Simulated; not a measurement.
# TiAs (P4/mmm): a series of runs

Runs on TiAs. Level: PBE. Tasks: single point.

Everything below comes from runs of the program. Logs are shortened: lines on timing, memory, paths and dates and some standing lists are left out, and cuts for length are marked.

### Step 1. The crystal as given

Symmetry: P4/mmm, No. 123, tetragonal system. Conventional cell: a = 3.586 Å, b = 3.586 Å, c = 2.809 Å, α = 90.00°, β = 90.00°, γ = 90.00°. Ti (site symmetry 4/mmm) has 4 As at 2.54 Å and 2 Ti at 2.81 Å as nearest neighbours. As (site symmetry 4/mmm) is surrounded by 4 Ti at 2.54 Å and 2 As at 2.81 Å.

The cell was built by a generator and needn't be a form met in nature.

### Step 2. Single point, PBE

File input.yaml:

```yaml
crystal:
  lattice:
    - [3.58633, 0.0, 0.0]
    - [0.0, 3.58633, 0.0]
    - [0.0, 0.0, 2.80932]
  atoms:
    - { symbol: Ti, position: [0.0, 0.0, 0.0] }
    - { symbol: As, position: [0.5, 0.5, 0.0] }
hamiltonian:
  xc: pbe
  pseudopotentials: { kind: paw }
kpoints:
  mp_grid: { grid: [8, 8, 9] }
scf:
  occupations: { method: gaussian, width: 0.021 }
output:
  forces: true
  stress: true
  eigenvalues: true
  write_density: true
  write_potential: true
  elf: true
  volumetric_format: npy
```

Potentials or basis: built-in PAW.

Launch:

```
$ dft run input.yaml --threads 2 --pin off --max-ram 5632MiB --backend cpu --events-out ev --progress --plain --runs-dir out
```

The log of the run:

```text
Warning: RAYON_NUM_THREADS=2 ignored (pool sized by the plan → 2); use --threads N
Engine: dft, aarch64-unknown-linux-gnu
Pseudopotentials: kind: paw
Pseudopotential: Ti, paw, valence charge 12, recommended cutoff 420 eV (normal), Ti.paw
Pseudopotential: As, paw, valence charge 15, recommended cutoff 420 eV (normal), As.paw
Functional definition: PBE
  parameter kappa = 0.804
  parameter beta = 0.06672455060314922
  exchange = pbe_x(kappa = kappa, mu = beta*pi^2/3)
  correlation = pbe_c(beta = beta)
Crystal: 2 atoms, lattice volume = 36.133 Å³
Basis set: ecut = 420 eV, 717 PW (Γ), exchange–correlation on 48×48×40 points (8 copies of the dense FFT grid, shifted against one another)
Bands: 18, of which v1, the nominal top of the filled ones, is band 14 counted from 1 (13 counted from 0)
Symmetry: 16 space group operations
Space group: P4/mmm (ITA 123), of the structure as read, at distance tolerance 3.3e-5 Å
k-points: 75 of 576
Non-local potential: Ti, projectors of the file, l = 0: 3, l = 1: 2, l = 2: 3, l = 3: 1
Non-local potential: As, projectors of the file, l = 0: 2, l = 1: 2, l = 2: 3, l = 3: 1
PAW form: soft (Blöchl's): semilocal exchange-correlation on the pseudo side does not see the compensation charge
PAW one-centre angular grid: Ti, 590 points (default); XC on 64 Gauss nodes
PAW one-centre angular grid: As, 590 points (default); XC on 64 Gauss nodes
Initial density: superposition of atomic densities (neutral atoms: chi_scale 0, normalization atom), corrected by the library's trained network
Initial wavefunctions: pseudopotential atomic-orbital guess
Functional: x = pbe(κ = 0.804, μ = 0.2195149727645171), c = pbe(β = 0.06672455060314922)
SCF iter   1: F=—  HF=-7356.244286 eV  |F-HF|=—  |Δ(HF+E_count)|=         —  Δρ=4.48e-3  dr2=6.50e-3  ethr=1.77e-3  ⟨swp⟩=5.9  Hψ=5806  notcnv=0
preconditioner: auto → Kerker (q_TF=auto, 2.599 Å⁻¹)  [metal: Δε(μ)=0.012 eV  Ē_g=6.551 eV  σ=0.021 eV  W_gap=0.32  n_scr=10 (ndim 8)  ℏωp=18.5 eV  f_vac=0.000  D(μ)=3.56/eV (n_scr^D=46)]
SCF iter   2: F=—  HF=-7356.243608 eV  |F-HF|=—  |Δ(HF+E_count)|=   6.78e-4  Δρ=2.60e-3  dr2=2.48e-3  ethr=2.41e-5  ⟨swp⟩=2.3  Hψ=2500  notcnv=0  defer=24
SCF iter   3: F=—  HF=-7356.243426 eV  |F-HF|=—  |Δ(HF+E_count)|=   1.82e-4  Δρ=6.39e-4  dr2=2.62e-4  ethr=9.20e-6  ⟨swp⟩=2.0  Hψ=2192  notcnv=0  defer=24
SCF iter   4: F=—  HF=-7356.243263 eV  |F-HF|=—  |Δ(HF+E_count)|=   1.63e-4  Δρ=2.63e-4  dr2=2.17e-5  ethr=9.70e-7  ⟨swp⟩=2.0  Hψ=2198  notcnv=0  defer=24
SCF iter   5: F=—  HF=-7356.243336 eV  |F-HF|=—  |Δ(HF+E_count)|=   7.32e-5  Δρ=5.17e-5  dr2=5.92e-7  ethr=8.05e-8  ⟨swp⟩=2.0  Hψ=2253  notcnv=0  defer=24
SCF iter   6: F=-7356.243336 eV  HF=-7356.243336 eV  |F-HF|=1.26e-8  |Δ(HF+E_count)|=   3.16e-7  Δρ=1.39e-5  dr2=6.47e-8  ethr=3.70e-10  ⟨swp⟩=9.9  Hψ=10380  notcnv=0
SCF 1 converged in 6 iterations: F = -7356.243336 eV  dr2 = 6.47e-8
  Residual-converged pass: ⟨swp⟩=1.0  Hψ=1650  notcnv=0  max |occ|·‖R‖ = 6.9e-9 eV (tolerance 1.0e-8 eV)  dr2=6.47e-8  dr2_onsite=3.19e-8  max |Δocc| = 1.6e-10
SCF converged after 6 iterations
Free energy (F): -7356.243336 eV
Harris-Foulkes:  -7356.243336 eV  (|F-HF|=1.26e-8)
Internal energy: -7356.242454 eV  (E = F + TS)
E sigma→0 (E₀):  -7356.242895 eV
Entropy (-TS):   -0.000882 eV (-0.441 meV/atom)
Fermi energy:    13.195849 eV
--- Per-component energies (eV) ---
  E_band       = -357.895348
  E_kinetic    = 378.450351
  E_local      = -2397.506327  (includes V_loc(G=0)·N_el)
  E_nonlocal   = -661.336718
  E_hartree    = 1232.380705
  E_xc         = -177.902440
  E_vxc        = -202.860184  (∫ρ·V_xc dr)
  E_paw        = -2883.221243  (= ΣΔE_a)
  E_vpaw       = 60.603558  (= ΣTr[D̂ρ^β])
  E_aug_tail   = 0.000144  (compensation charges beyond the density's cutoff)
  E_ewald      = -2847.106926
  E_smearing   = -0.000882  (= −TS)
  E_closure    = -0.000000  (closes the sum)
  Σ components = -7356.243336   (vs F -7356.243336, Δ=0.00e0)
--- Forces (eV/Å), atoms counted from 1 ---
  atom   1  Ti     0.00000000     0.00000000     0.00000000
  atom   2  As     0.00000000    -0.00000000     0.00000000
  max |Σ_I F_I| component: 1.97e-31 eV/Å
--- Stress (GPa, compression-positive) ---
        4.164101       0.000000       0.000000
        0.000000       4.164101       0.000000
        0.000000       0.000000       6.540688
  P = ⅓ Tr σ = 4.9563 GPa (49.563 kbar)
--- Band table (eV; the first three rows and the last of 75) ---
  k-point 0: bands = ["-43.9651", "-22.6454", "-22.5465", "-22.5465", "-22.4620", "-22.4379", "-20.3137", "-20.3137", "-19.8690", "-0.1804", "11.4511", "11.5577", "11.7997", "11.7997", "13.4327", "15.2960", "15.2960", "16.5901"]
  k-point 1: bands = ["-43.9581", "-22.6377", "-22.5489", "-22.5489", "-22.4618", "-22.4376", "-20.3077", "-20.3077", "-19.9262", "0.0263", "11.5619", "11.6784", "11.9332", "11.9332", "13.4776", "15.0893", "15.0893", "15.8161"]
  k-point 2: bands = ["-43.9405", "-22.6181", "-22.5549", "-22.5549", "-22.4612", "-22.4369", "-20.2923", "-20.2923", "-20.0695", "0.6260", "11.1159", "11.8607", "12.2910", "12.2910", "13.5937", "14.6231", "14.6231", "14.6394"]
  k-point 74: bands = ["-43.9009", "-22.5793", "-22.5678", "-22.5678", "-22.4593", "-22.4271", "-20.3199", "-20.3088", "-20.3088", "3.5904", "9.3335", "10.7358", "10.7358", "11.8521", "11.8521", "14.9809", "15.2082", "16.0329"]
```

Wall time 1.5 s (2 threads of Arm Neoverse V2, shared host); peak memory 0.34 GiB.

What came out:

| Item | Value |
| --- | --- |
| Free energy | -7356.2433 eV |
| Pressure | 5.0 GPa |
| Band gap on the k mesh | none (metal or under the smearing width) |

Stress tensor (GPa, compression positive):
```
4.16 0.00 0.00
0.00 4.16 0.00
0.00 0.00 6.54
```

### Step 3. Single point, PBE

input.yaml, as its differences from that of step 2:

```diff
@@ -14,3 +14,3 @@
 scf:
-  occupations: { method: gaussian, width: 0.021 }
+  occupations: { method: gaussian, width: 0.022 }
 output:
@@ -19,5 +19 @@
   eigenvalues: true
-  write_density: true
-  write_potential: true
-  elf: true
-  volumetric_format: npy
```

Potentials or basis: built-in PAW.

Launch:

```
$ dft run input.yaml --threads 2 --pin off --max-ram 5632MiB --backend cpu --events-out ev --progress --plain --runs-dir out
```

It took 1.1 s on 2 threads of Arm Neoverse V2, shared host; peak memory 0.34 GiB.

Results (log left out):

```yaml
Free_energy: -7356.2434 eV
Pressure: 5.0 GPa
Band_gap_on_the_k_mesh: none (metal or under the smearing width)
```

Stress tensor (GPa, compression positive):
```
4.16 0.00 0.00
0.00 4.16 0.00
0.00 0.00 6.55
```

Levels at points of the mesh, in eV from the Fermi level:
```tsv
k point	band 9	band 10	band 11	band 12	band 13	band 14	band 15	band 16	band 17	band 18
(0.00, 0.00, 0.00)	-33.06	-13.38	-1.74	-1.64	-1.40	-1.40	0.24	2.10	2.10	3.39
(0.00, -0.50, 0.00)	-33.06	-12.19	-6.53	-3.42	-1.30	1.20	1.31	2.15	4.22	5.28
(-0.50, -0.50, 0.00)	-33.06	-12.01	-4.75	-4.75	-1.45	1.56	1.78	1.78	1.94	2.08
```

### Step 4. Single point, PBE

input.yaml, as its differences from that of step 3:

```diff
@@ -14,3 +14,3 @@
 scf:
-  occupations: { method: gaussian, width: 0.022 }
+  occupations: { method: gaussian, width: 0.023 }
 output:
```

Launch:

```
$ dft run input.yaml --threads 2 --pin off --max-ram 5632MiB --backend cpu --events-out ev --progress --plain --runs-dir out
```

It took 1.1 s on 2 threads of Arm Neoverse V2, shared host; peak memory 0.34 GiB.

Results (log left out):

* Free energy: -7356.2434 eV
* Pressure: 5.0 GPa
* Band gap on the k mesh: none (metal or under the smearing width)

Stress tensor (GPa, compression positive):
```
4.16 0.00 0.00
0.00 4.16 0.00
0.00 0.00 6.55
```

Levels at points of the mesh, in eV from the Fermi level:
```csv
k point,band 9,band 10,band 11,band 12,band 13,band 14,band 15,band 16,band 17,band 18
"(0.00, 0.00, 0.00)",-33.06,-13.38,-1.74,-1.64,-1.40,-1.40,0.24,2.10,2.10,3.39
"(0.00, -0.50, 0.00)",-33.06,-12.19,-6.53,-3.42,-1.30,1.20,1.31,2.15,4.22,5.28
"(-0.50, -0.50, 0.00)",-33.06,-12.01,-4.75,-4.75,-1.45,1.56,1.78,1.78,1.94,2.08
```

### Step 5. Single point, PBE

input.yaml, as its differences from that of step 4:

```diff
@@ -14,3 +14,3 @@
 scf:
-  occupations: { method: gaussian, width: 0.023 }
+  occupations: { method: gaussian, width: 0.024 }
 output:
@@ -19 +19,5 @@
   eigenvalues: true
+  write_density: true
+  write_potential: true
+  elf: true
+  volumetric_format: npy
```

Potentials or basis: built-in PAW.

Launch:

```
$ dft run input.yaml --threads 2 --pin off --max-ram 5632MiB --backend cpu --events-out ev --progress --plain --runs-dir out
```

The log of the run:

```text
Warning: RAYON_NUM_THREADS=2 ignored (pool sized by the plan → 2); use --threads N
[... 9 set-up lines as earlier in the session ...]
Crystal: 2 atoms, lattice volume = 36.133 Å³
Basis set: ecut = 420 eV, 717 PW (Γ), exchange–correlation on 48×48×40 points (8 copies of the dense FFT grid, shifted against one another)
Bands: 18, of which v1, the nominal top of the filled ones, is band 14 counted from 1 (13 counted from 0)
[... 2 set-up lines as earlier in the session ...]
k-points: 75 of 576
[... 6 set-up lines as earlier in the session ...]
[... 11 lines left out ...]
SCF converged after 6 iterations
Free energy (F): -7356.243469 eV
Harris-Foulkes:  -7356.243469 eV  (|F-HF|=1.78e-8)
Internal energy: -7356.242346 eV  (E = F + TS)
E sigma→0 (E₀):  -7356.242908 eV
Entropy (-TS):   -0.001123 eV (-0.561 meV/atom)
Fermi energy:    13.195355 eV
--- Per-component energies (eV) ---
  E_band       = -357.899567
  E_kinetic    = 378.449665
  E_local      = -2397.500714  (includes V_loc(G=0)·N_el)
  E_nonlocal   = -661.338162
  E_hartree    = 1232.376437
  E_xc         = -177.902651
  E_vxc        = -202.860419  (∫ρ·V_xc dr)
  E_paw        = -2883.220139  (= ΣΔE_a)
  E_vpaw       = 60.604969  (= ΣTr[D̂ρ^β])
  E_aug_tail   = 0.000144  (compensation charges beyond the density's cutoff)
  E_ewald      = -2847.106926
  E_smearing   = -0.001123  (= −TS)
  E_closure    = 0.000000  (closes the sum)
  Σ components = -7356.243469   (vs F -7356.243469, Δ=0.00e0)
--- Forces (eV/Å), atoms counted from 1 ---
  atom   1  Ti    -0.00000000     0.00000000     0.00000000
  atom   2  As     0.00000000     0.00000000     0.00000000
  max |Σ_I F_I| component: 1.97e-30 eV/Å
--- Stress (GPa, compression-positive) ---
        4.161585       0.000000       0.000000
        0.000000       4.161585       0.000000
        0.000000       0.000000       6.557887
  P = ⅓ Tr σ = 4.9604 GPa (49.604 kbar)
--- Band table (eV; the first three rows and the last of 75) ---
  k-point 0: bands = ["-43.9651", "-22.6457", "-22.5468", "-22.5468", "-22.4624", "-22.4382", "-20.3138", "-20.3138", "-19.8688", "-0.1806", "11.4510", "11.5580", "11.7995", "11.7995", "13.4326", "15.2961", "15.2961", "16.5901"]
  k-point 1: bands = ["-43.9582", "-22.6380", "-22.5492", "-22.5492", "-22.4621", "-22.4379", "-20.3078", "-20.3078", "-19.9260", "0.0261", "11.5618", "11.6786", "11.9331", "11.9331", "13.4775", "15.0895", "15.0895", "15.8159"]
  k-point 2: bands = ["-43.9405", "-22.6185", "-22.5552", "-22.5552", "-22.4615", "-22.4372", "-20.2925", "-20.2925", "-20.0693", "0.6258", "11.1159", "11.8605", "12.2909", "12.2909", "13.5935", "14.6232", "14.6232", "14.6395"]
  k-point 74: bands = ["-43.9009", "-22.5796", "-22.5681", "-22.5681", "-22.4596", "-22.4274", "-20.3197", "-20.3090", "-20.3090", "3.5901", "9.3333", "10.7357", "10.7357", "11.8522", "11.8522", "14.9808", "15.2083", "16.0327"]
```

rho_z.tsv:

```text
# z_ang	rho[e/angstrom^3]
# format = dft-planar-average/11
# lattice	3.586330000	0.000000000	0.000000000
# lattice	0.000000000	3.586330000	0.000000000
# lattice	0.000000000	0.000000000	2.809320000
# sites	2
# site	22	0.000000000	0.000000000	0.000000000
# site	33	1.793165000	1.793165000	0.000000000
0.000000	2.247819e0
0.140466	2.040597e0
0.280932	1.544024e0
0.421398	1.008183e0
0.561864	6.048739e-1
0.702330	3.658990e-1
[... 12 lines left out ...]
2.528388	1.544024e0
2.668854	2.040597e0
```

v_z.tsv:

```text
# z_ang	v_es[eV]	v_tot[eV]
# format = dft-planar-average/11
# xc	pbe
# density_cutoff_ev	1680
# datasets	Ti=:simpson_from_first_knot:soft	As=:simpson_from_first_knot:soft
# lattice	3.586330000	0.000000000	0.000000000
# lattice	0.000000000	3.586330000	0.000000000
# lattice	0.000000000	0.000000000	2.809320000
# sites	2
# site	22	0.000000000	0.000000000	0.000000000
# site	33	1.793165000	1.793165000	0.000000000
0.000000	2.781232e0	-1.120921e1
0.140466	2.813436e0	-1.101248e1
0.280932	3.027744e0	-1.030309e1
0.421398	3.707610e0	-8.829364e0
0.561864	5.135711e0	-6.403244e0
0.702330	7.346399e0	-3.168341e0
[... 12 lines left out ...]
2.528388	3.027744e0	-1.030309e1
2.668854	2.813436e0	-1.101248e1
```

It took 1.5 s on 2 threads of Arm Neoverse V2, shared host; peak memory 0.34 GiB.

What came out:

| Quantity | Value |
| --- | --- |
| Free energy | -7356.2435 eV |
| Pressure | 5.0 GPa |
| Band gap on the k mesh | none (metal or under the smearing width) |

Stress tensor (GPa, compression positive):
```
4.16 0.00 0.00
0.00 4.16 0.00
0.00 0.00 6.56
```

### Step 6. The runs side by side

```csv
smearing,gap on the mesh (eV),pressure (GPa)
gaussian 0.021 eV,none,5.0
gaussian 0.022 eV,none,5.0
gaussian 0.023 eV,none,5.0
gaussian 0.024 eV,none,5.0
```

Alike in all rows: task single point; level PBE; potentials or basis built-in PAW; no spin polarisation; cell as given; k mesh 8 × 8 × 9; cutoff (eV) 420.

Every run on the cell as given and a fine mesh finds a metal.

Absolute energies hang on the potentials; compare differences alone.
